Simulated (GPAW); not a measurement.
Set up this calculation in GPAW 26.7.0, as an ASE script.

```
Task                : optical spectrum
Functional          : AM05
Potentials or basis : PAW data sets generated in the run's folder for this functional
Cutoff              : 450 eV
Basis               : pw
k mesh              : 8 × 8 × 6
Occupations         : fermi-dirac, width 0.05 eV
Spin                : no spin polarisation
Eta                 : 0.1 eV
Response ecut       : 50 eV
Scissors            : 0 eV
Kernel              : RPA
Maxiter             : 150
Response k mesh     : 18 × 18 × 14
Domega0             : 0.05 eV
Omega2              : 10 eV
Response bands      : 30
Directions          : ["x", "z"]
Intraband           : yes
```

The system is AlRu.

```xyz
2
Lattice="2.8507 0.0000 0.0000 0.0000 2.8507 0.0000 0.0000 0.0000 3.8660" Properties=species:S:1:pos:R:3 pbc="T T T"
Al    1.4254    1.4254    1.9330
Ru    0.0000    0.0000    0.0000
```

The cell was built by a generator and needn't be a form met in nature.

The input as run:

run.py

```python
from ase import Atoms
from ase.dft.bandgap import bandgap
from ase.io import write
from gpaw import GPAW, PW, setup_paths
from gpaw.response.df import DielectricFunction

setup_paths.insert(0, '.')

atoms = Atoms(['Al', 'Ru'],
              cell=[[2.85071093, 0.0, 0.0],
                    [0.0, 2.85071093, 0.0],
                    [0.0, 0.0, 3.86602858]],
              scaled_positions=[[0.5, 0.5, 0.5],
                                [0.0, 0.0, 0.0]],
              pbc=True)

calc = GPAW(mode=PW(450),
            xc='AM05',
            kpts={'size': (8, 8, 6), 'gamma': True},
            occupations={'name': 'fermi-dirac', 'width': 0.05},
            nbands=20,
            convergence={'density': 1e-06},
            maxiter=150,
            txt='gpaw.txt')
atoms.calc = calc
energy = atoms.get_potential_energy()
calc.write('gs.gpw')
write('result.traj', atoms)
print(f'Energy: {energy:.6f} eV')
print('Fermi level:', round(calc.get_fermi_level(), 4), 'eV')
print(f'Gap: {bandgap(calc)[0]:.4f} eV, direct: {bandgap(calc, direct=True)[0]:.4f} eV')

dense = calc.fixed_density(kpts={'size': (18, 18, 14), 'gamma': True},
                           nbands=36, convergence={'bands': 30, 'eigenstates': 1e-7},
                           update_fermi_level=True, txt='dense.txt')
dense.write('dense.gpw', mode='all')

df = DielectricFunction('dense.gpw', frequencies={'type': 'nonlinear', 'domega0': 0.05, 'omega2': 10},
                        eta=0.1, ecut=50, nbands=30, rate='eta', txt='df.txt')
for direction in ['x', 'z']:
    df.get_dielectric_function(xc='RPA', direction=direction, filename=f'df_{direction}.csv')
```

Potentials or basis: PAW data sets generated in the run's folder for this functional, pw.

The run is started by

```sh
$ gpaw-setup -f AM05 Al Ru
$ OMP_NUM_THREADS=1 python run.py
```

Results of the run:

| Property | Result |
| --- | --- |
| Band gap on the k mesh | none (metal or under the smearing width) |

Caveat: the intraband term hangs on this k mesh; the long-wavelength limit can be off by several per cent where d states take part; independent-particle spectra lack excitons.

Run time: 2.6 min on 1 thread of Arm Neoverse V2 (shared host), peak memory 0.55 GiB.
